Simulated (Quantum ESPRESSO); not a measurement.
# TaN(001), 4 layers against a metal electrode, stepped through the charge of the slab, part 2 of 4

Wanted: a table for TaN(001), 4 layers against a metal electrode against the charge of the slab, and what can be fitted to it.

Quantum ESPRESSO 7.5; plane-wave DFT, PBE, GBRV ultrasoft pseudopotentials.

So far. Step 2 (Relaxing cell and ions of the reference):  The last row is no step: it is a fresh SCF in the final cell with a new plane-wave basis, +0 meV from the row before.

**3. Relaxation with pw.x of the reference**

What the set-up leaves free in this member is relaxed.

System of this step: TaN(001), 4 layers. The cell holds 8 atoms: 4 Ta and 4 N. Cell: a = 3.121 Å, b = 3.121 Å, c = 21.628 Å, α = 90.0°, β = 90.0°, γ = 90.0°. It derives from TaN. Vacuum lies along c.

Contents of ref.relax.in:

```
&control
  prefix = 'ref.relax'
  outdir = './out'
  pseudo_dir = './pseudo'
  nstep = 40
  forc_conv_thr = 0.001
  calculation = 'relax'
/
&system
  ibrav = 0
  nat = 8
  ntyp = 2
  ecutwfc = 40
  ecutrho = 200
  occupations = 'smearing'
  smearing = 'mv'
  degauss = 0.02
/
&electrons
  conv_thr = 1e-08
  mixing_beta = 0.4
  electron_maxstep = 120
  mixing_mode = 'local-TF'
/
&ions
/
ATOMIC_SPECIES
  Ta  180.9479  ta_pbe_v1.uspp.F.UPF
  N   14.0070  n_pbe_v1.2.uspp.F.UPF
CELL_PARAMETERS angstrom
  3.12077658300000 0.00000000000000 0.00000000000000
  0.00000000000000 3.12077658300000 0.00000000000000
  0.00000000000000 0.00000000000000 21.62814510026471
ATOMIC_POSITIONS crystal
  Ta  0.000000000000 0.000000000000 0.346740638003
  N   0.500000000000 0.500000000000 0.346740638003
  Ta  0.500000000000 0.500000000000 0.448913546001
  N   0.000000000000 0.000000000000 0.448913546001
  Ta  0.000000000000 0.000000000000 0.551086453999
  N   0.500000000000 0.500000000000 0.551086453999
  Ta  0.500000000000 0.500000000000 0.653259361997
  N   0.000000000000 0.000000000000 0.653259361997
K_POINTS automatic
  10 10 1 0 0 0
```

Command:

```
> OMP_NUM_THREADS=1 mpirun -n 4 pw.x -nk 4 -in ref.relax.in > ref.relax.out
```

What it wrote:

```text
[banner, memory and clock lines left out]
Program PWSCF v.7.5 starts

          URL

     Message from routine setup:
     using ibrav=0 with symmetry is DISCOURAGED, use correct ibrav instead

     G-vector sticks info

     bravais-lattice index     =            0
     lattice parameter (alat)  =       5.8974  a.u.
     unit-cell volume          =    1421.4816 (a.u.)^3
     number of atoms/cell      =            8
     number of atomic types    =            2
     number of electrons       =        72.00
     number of Kohn-Sham states=           43
     kinetic-energy cutoff     =      40.0000  Ry
     charge density cutoff     =     200.0000  Ry
     scf convergence threshold =      1.0E-08
     mixing beta               =       0.4000
     number of iterations used =            8  local-TF  mixing
     energy convergence thresh.=      1.0E-04
     force convergence thresh. =      1.0E-03
     Exchange-correlation= SLA  PW   PBE  PBE
                           (   1   4   3   4   0   0   0)
     nstep                     =           40

     celldm(1)=   5.897413  celldm(2)=   0.000000  celldm(3)=   0.000000
     celldm(4)=   0.000000  celldm(5)=   0.000000  celldm(6)=   0.000000

     crystal axes: (cart. coord. in units of alat)
               a(1) = (   1.000000   0.000000   0.000000 )
               a(2) = (   0.000000   1.000000   0.000000 )
               a(3) = (   0.000000   0.000000   6.930373 )

     reciprocal axes: (cart. coord. in units 2 pi/alat)
               b(1) = (  1.000000  0.000000  0.000000 )
               b(2) = (  0.000000  1.000000  0.000000 )
               b(3) = (  0.000000  0.000000  0.144292 )

     PseudoPot. # 1 for Ta read from file:
     ./pseudo/ta_pbe_v1.uspp.F.UPF
     Pseudo is Ultrasoft + core correction, Zval = 13.0
     Generated by new atomic code, or converted to UPF format
     Using radial grid of  921 points,  7 beta functions with:
                l(1) =   0
                l(2) =   0
                l(3) =   1
                l(4) =   1
                l(5) =   2
                l(6) =   2
                l(7) =   3
     Q(r) pseudized with  6 coefficients,  rinner =    1.300   1.300   1.300
                                                       1.300   1.300   1.300
                                                       1.300

     PseudoPot. # 2 for N  read from file:
     ./pseudo/n_pbe_v1.2.uspp.F.UPF
     Pseudo is Ultrasoft + core correction, Zval =  5.0
     Generated by new atomic code, or converted to UPF format
     Using radial grid of  729 points,  4 beta functions with:
                l(1) =   0
                l(2) =   0
                l(3) =   1
                l(4) =   1
     Q(r) pseudized with  8 coefficients,  rinner =    0.900   0.900   0.900

     atomic species   valence    mass     pseudopotential
     Ta               13.00   180.94790     Ta( 1.00)
     N                 5.00    14.00700     N ( 1.00)

     16 Sym. Ops., with inversion, found ( 8 have fractional translation)

   Cartesian axes

     site n.     atom                  positions (alat units)
         1        Ta     tau(   1) = (   0.0000000   0.0000000   2.4030419  )
         2        N      tau(   2) = (   0.5000000   0.5000000   2.4030419  )
         3        Ta     tau(   3) = (   0.5000000   0.5000000   3.1111382  )
         4        N      tau(   4) = (   0.0000000   0.0000000   3.1111382  )
         5        Ta     tau(   5) = (   0.0000000   0.0000000   3.8192346  )
         6        N      tau(   6) = (   0.5000000   0.5000000   3.8192346  )
         7        Ta     tau(   7) = (   0.5000000   0.5000000   4.5273309  )
         8        N      tau(   8) = (   0.0000000   0.0000000   4.5273309  )

     number of k points=    21  Marzari-Vanderbilt smearing, width (Ry)=  0.0200
                       cart. coord. in units 2pi/alat
        k(    1) = (   0.0000000   0.0000000   0.0000000), wk =   0.0200000
        k(    2) = (   0.0000000   0.1000000   0.0000000), wk =   0.0800000
        k(    3) = (   0.0000000   0.2000000   0.0000000), wk =   0.0800000
        k(    4) = (   0.0000000   0.3000000   0.0000000), wk =   0.0800000
        k(    5) = (   0.0000000   0.4000000   0.0000000), wk =   0.0800000
        k(    6) = (   0.0000000  -0.5000000   0.0000000), wk =   0.0400000
        k(    7) = (   0.1000000   0.1000000   0.0000000), wk =   0.0800000
        k(    8) = (   0.1000000   0.2000000   0.0000000), wk =   0.1600000
        k(    9) = (   0.1000000   0.3000000   0.0000000), wk =   0.1600000
        k(   10) = (   0.1000000   0.4000000   0.0000000), wk =   0.1600000
        k(   11) = (   0.1000000  -0.5000000   0.0000000), wk =   0.0800000
        k(   12) = (   0.2000000   0.2000000   0.0000000), wk =   0.0800000
        k(   13) = (   0.2000000   0.3000000   0.0000000), wk =   0.1600000
        k(   14) = (   0.2000000   0.4000000   0.0000000), wk =   0.1600000
        k(   15) = (   0.2000000  -0.5000000   0.0000000), wk =   0.0800000
        k(   16) = (   0.3000000   0.3000000   0.0000000), wk =   0.0800000
        k(   17) = (   0.3000000   0.4000000   0.0000000), wk =   0.1600000
        k(   18) = (   0.3000000  -0.5000000   0.0000000), wk =   0.0800000
        k(   19) = (   0.4000000   0.4000000   0.0000000), wk =   0.0800000
        k(   20) = (   0.4000000  -0.5000000   0.0000000), wk =   0.0800000
        k(   21) = (  -0.5000000  -0.5000000   0.0000000), wk =   0.0200000

     Dense  grid:    67999 G-vectors     FFT dimensions: (  30,  30, 192)

     Smooth grid:    48521 G-vectors     FFT dimensions: (  24,  24, 180)

     Initial potential from superposition of free atoms

     starting charge      71.9955, renormalised to      72.0000

     negative rho (up, down):  3.701E-01 0.000E+00
     Starting wfcs are   68 randomized atomic wfcs

     per-process dynamical memory:    89.3 Mb

     Self-consistent Calculation

     iteration #  1     ecut=    40.00 Ry     beta= 0.40
     Davidson diagonalization with overlap
     ethr =  1.00E-02,  avg # of iterations =  2.0

     negative rho (up, down):  3.693E-01 0.000E+00

     total energy              =    -648.42571043 Ry
     estimated scf accuracy    <       3.22517574 Ry

     iteration #  2     ecut=    40.00 Ry     beta= 0.40
     Davidson diagonalization with overlap
     ethr =  4.48E-03,  avg # of iterations =  1.3

     negative rho (up, down):  3.729E-01 0.000E+00

     total energy              =    -648.25149462 Ry
     estimated scf accuracy    <       1.01977937 Ry

     iteration #  3     ecut=    40.00 Ry     beta= 0.40
     Davidson diagonalization with overlap
[...]
Total force =     0.009162     Total SCF correction =     0.000029
     Energy error            =      1.3E-04 Ry
     Gradient error          =      4.5E-03 Ry/Bohr

     number of scf cycles    =   9
     number of bfgs steps    =   8

     energy             old  =    -648.5011145773 Ry
     energy             new  =    -648.5012414149 Ry

     CASE: energy            _new < energy            _old

     new trust radius        =       0.0110715808 bohr
     new conv_thr            =       0.0000000001 Ry

ATOMIC_POSITIONS (crystal)
Ta               0.0000000000        0.0000000000        0.3530038589
N                0.5000000000        0.5000000000        0.3371207106
Ta               0.5000000000        0.5000000000        0.4434646829
N                0.0000000000        0.0000000000        0.4521014210
Ta               0.0000000000        0.0000000000        0.5565353171
N                0.5000000000        0.5000000000        0.5478985790
Ta               0.5000000000        0.5000000000        0.6469961411
N                0.0000000000        0.0000000000        0.6628792894

     XML data file
     NEW-OLD atomic charge density approx. for the potential

     negative rho (up, down):  3.890E-01 0.000E+00

     per-process dynamical memory:   103.2 Mb

     Self-consistent Calculation

     iteration #  1     ecut=    40.00 Ry     beta= 0.40
     Davidson diagonalization with overlap
     ethr =  1.00E-06,  avg # of iterations =  4.3

     Threshold (ethr) on eigenvalues was too large:
     Diagonalizing with lowered threshold

     Davidson diagonalization with overlap
     ethr =  9.67E-08,  avg # of iterations =  3.2

     negative rho (up, down):  3.890E-01 0.000E+00

     total energy              =    -648.50136589 Ry
     estimated scf accuracy    <       0.00009125 Ry

     iteration #  2     ecut=    40.00 Ry     beta= 0.40
     Davidson diagonalization with overlap
     ethr =  1.27E-07,  avg # of iterations =  1.3

     negative rho (up, down):  3.890E-01 0.000E+00

     total energy              =    -648.50135890 Ry
     estimated scf accuracy    <       0.00003956 Ry

     iteration #  3     ecut=    40.00 Ry     beta= 0.40
     Davidson diagonalization with overlap
     ethr =  5.49E-08,  avg # of iterations =  4.5

     negative rho (up, down):  3.890E-01 0.000E+00

     total energy              =    -648.50136431 Ry
     estimated scf accuracy    <       0.00000658 Ry

     iteration #  4     ecut=    40.00 Ry     beta= 0.40
     Davidson diagonalization with overlap
     ethr =  9.14E-09,  avg # of iterations =  1.9

     negative rho (up, down):  3.890E-01 0.000E+00

     total energy              =    -648.50136393 Ry
     estimated scf accuracy    <       0.00000264 Ry

     iteration #  5     ecut=    40.00 Ry     beta= 0.40
     Davidson diagonalization with overlap
     ethr =  3.67E-09,  avg # of iterations =  4.4

     negative rho (up, down):  3.890E-01 0.000E+00

     total energy              =    -648.50136436 Ry
     estimated scf accuracy    <       0.00000112 Ry

     iteration #  6     ecut=    40.00 Ry     beta= 0.40
     Davidson diagonalization with overlap
     ethr =  1.56E-09,  avg # of iterations =  1.0

     negative rho (up, down):  3.890E-01 0.000E+00

     total energy              =    -648.50136421 Ry
     estimated scf accuracy    <       0.00000059 Ry

     iteration #  7     ecut=    40.00 Ry     beta= 0.40
     Davidson diagonalization with overlap
     ethr =  8.15E-10,  avg # of iterations =  4.3

     negative rho (up, down):  3.890E-01 0.000E+00

     total energy              =    -648.50136433 Ry
     estimated scf accuracy    <       0.00000025 Ry

     iteration #  8     ecut=    40.00 Ry     beta= 0.40
     Davidson diagonalization with overlap
     ethr =  3.46E-10,  avg # of iterations =  1.1

     negative rho (up, down):  3.890E-01 0.000E+00

     total energy              =    -648.50136431 Ry
     estimated scf accuracy    <       0.00000017 Ry

     iteration #  9     ecut=    40.00 Ry     beta= 0.40
     Davidson diagonalization with overlap
     ethr =  2.31E-10,  avg # of iterations =  2.4

     negative rho (up, down):  3.890E-01 0.000E+00

     total energy              =    -648.50136431 Ry
     estimated scf accuracy    <       0.00000002 Ry

     iteration # 10     ecut=    40.00 Ry     beta= 0.40
     Davidson diagonalization with overlap
     ethr =  3.19E-11,  avg # of iterations =  2.9

     negative rho (up, down):  3.890E-01 0.000E+00

     total energy              =    -648.50136430 Ry
     estimated scf accuracy    <       0.00000004 Ry

     iteration # 11     ecut=    40.00 Ry     beta= 0.40
     Davidson diagonalization with overlap
     ethr =  3.19E-11,  avg # of iterations =  4.3

     negative rho (up, down):  3.890E-01 0.000E+00

     total energy              =    -648.50136430 Ry
     estimated scf accuracy    <          8.8E-09 Ry

     iteration # 12     ecut=    40.00 Ry     beta= 0.40
     Davidson diagonalization with overlap
     ethr =  1.22E-11,  avg # of iterations =  1.8

     negative rho (up, down):  3.890E-01 0.000E+00

     total energy              =    -648.50136430 Ry
     estimated scf accuracy    <          2.4E-09 Ry

     iteration # 13     ecut=    40.00 Ry     beta= 0.40
     Davidson diagonalization with overlap
     ethr =  3.32E-12,  avg # of iterations =  4.5

     negative rho (up, down):  3.890E-01 0.000E+00

     total energy              =    -648.50136430 Ry
     estimated scf accuracy    <          9.4E-10 Ry

     iteration # 14     ecut=    40.00 Ry     beta= 0.40
     Davidson diagonalization with overlap
     ethr =  1.31E-12,  avg # of iterations =  3.5

     negative rho (up, down):  3.890E-01 0.000E+00

     End of self-consistent calculation

          k = 0.0000 0.0000 0.0000 (  6063 PWs)   bands (ev):

   -62.5087 -62.5035 -62.4334 -62.4215 -29.3437 -29.2646 -28.9927 -28.9927
   -28.9476 -28.9476 -28.8963 -28.7270 -28.7112 -28.7112 -28.6852 -28.6852
   -11.3407 -10.5551  -9.6996  -9.6018  -0.9189   0.5052   1.6087   1.8220
     1.8347   1.9356   1.9356   2.3378   2.6781   2.6781   3.5064   3.5064
     3.5321   3.5321   4.2758   4.9247   5.5066   5.5066   6.7034   6.8396
     6.8396   7.2090   7.5363

          k = 0.0000 0.1000 0.0000 (  6040 PWs)   bands (ev):

   -62.5052 -62.5004 -62.4331 -62.4216 -29.3340 -29.2782 -29.0567 -29.0280
   -28.9806 -28.9370 -28.8278 -28.7829 -28.7266 -28.7113 -28.6871 -28.6867
   -11.1948 -10.4275  -9.5753  -9.4780  -0.9353   0.1722   1.1644   1.3824
     1.6062   1.6850   1.7807   2.1859   2.2034   2.5183   3.0796   3.1110
     3.3768   3.6743   4.8927   5.4329   5.5267   5.5695   6.6369   6.8027
     6.9389   8.0347   8.0825

          k = 0.0000 0.2000 0.0000 (  6042 PWs)   bands (ev):

   -62.4957 -62.4921 -62.4326 -62.4224 -29.3306 -29.3137 -29.2130 -29.1148
   -28.9472 -28.9087 -28.8546 -28.8297 -28.7744 -28.7131 -28.6940 -28.6853
   -10.7916 -10.0856  -9.2318  -9.1383  -1.0292  -0.7820   0.3394   0.5280
     0.9029   0.9463   1.2845   1.4532   1.6769   1.9652   2.2327   2.2665
     4.1978   4.5608   5.5493   5.8334   6.0796   6.4134   6.6610   7.0261
     7.2197   8.4369   9.1528

          k = 0.0000 0.3000 0.0000 (  6062 PWs)   bands (ev):

   -62.4828 -62.4808 -62.4328 -62.4248 -29.4193 -29.3675 -29.3094 -29.2257
   -28.9163 -28.8998 -28.8890 -28.8693 -28.7568 -28.7201 -28.7091 -28.7086
   -10.2290  -9.6507  -8.7573  -8.6772  -1.8193  -1.4533  -0.6651  -0.3697
     0.1691   0.2245   0.4460   0.8468   1.4494   1.4767   1.5136   1.6826
     5.3700   5.7708   6.1616   6.3219   6.9526   7.3987   7.4456   7.6123
     7.7423   8.6820   9.1314

          k = 0.0000 0.4000 0.0000 (  6034 PWs)   bands (ev):

   -62.4706 -62.4701 -62.4338 -62.4290 -29.4985 -29.4786 -29.3437 -29.3224
   -28.9312 -28.8904 -28.8493 -28.8305 -28.7586 -28.7446 -28.7339 -28.7305
    -9.6644  -9.3198  -8.3070  -8.2581  -2.5461  -2.2370  -1.3153  -1.1922
    -0.2213  -0.1194  -0.0737   0.3904   0.9318   0.9468   1.
[key lines of the parts left out:]
the Fermi energy is     6.8234 ev
convergence has been achieved in  14 iterations
```

Run time: 19 min. Hardware: 4 MPI ranks of Arm Neoverse N1, shared host; peak memory 0.83 GiB.

The steps of the relaxation:

```
step  energy less that of the first step (eV)  largest force (eV/Å)
   1                                   0.0000                2.1568
   2                                  -0.2973                1.5828
   3                                  -0.5126                0.9819
   4                                  -0.6269                1.1780
   5                                  -0.6815                0.8759
   6                                  -0.7239                0.5828
   7                                  -0.7595                0.1916
   8                                  -0.7661                0.1625
   9                                  -0.7678                0.1155
  10                                  -0.7695                0.0946
  11                                  -0.7706                0.0518
  12                                  -0.7709                0.0448
  13                                  -0.7711                0.0320
  14                                  -0.7713                0.0129
```

The atoms that moved most (Å):

```
atom     dx     dy      dz  length
  N2  0.000  0.000  -0.217   0.217
  N8  0.000  0.000   0.217   0.217
 Ta3  0.000  0.000  -0.126   0.126
 Ta5  0.000  0.000   0.126   0.126
 Ta1  0.000  0.000   0.125   0.125
 Ta7  0.000  0.000  -0.125   0.125
  N6  0.000  0.000  -0.059   0.059
  N4  0.000  0.000   0.059   0.059
```

The relaxation lowers the energy by 96 meV an atom.

This step gave:

* free energy: -8823.3124 eV
* Fermi energy: 6.814 eV

(Continued in part 3 of 4.)

[Logs are printed without paths, hosts, clocks, repeated set-up lines and the standing remarks that a program may print on its own settings, such as how far it seeks lower states.]

[Hosts, paths, dates, database ids (printed as entryN), source tags and the programs' standing remarks are cut or masked in the printed files.]

[Maps of the electrostatic potential energy from the unnamed code leave out the sawtooth potential of an applied field or a dipole correction, so their vacuum need not be flat; planar profiles and work functions include it.]
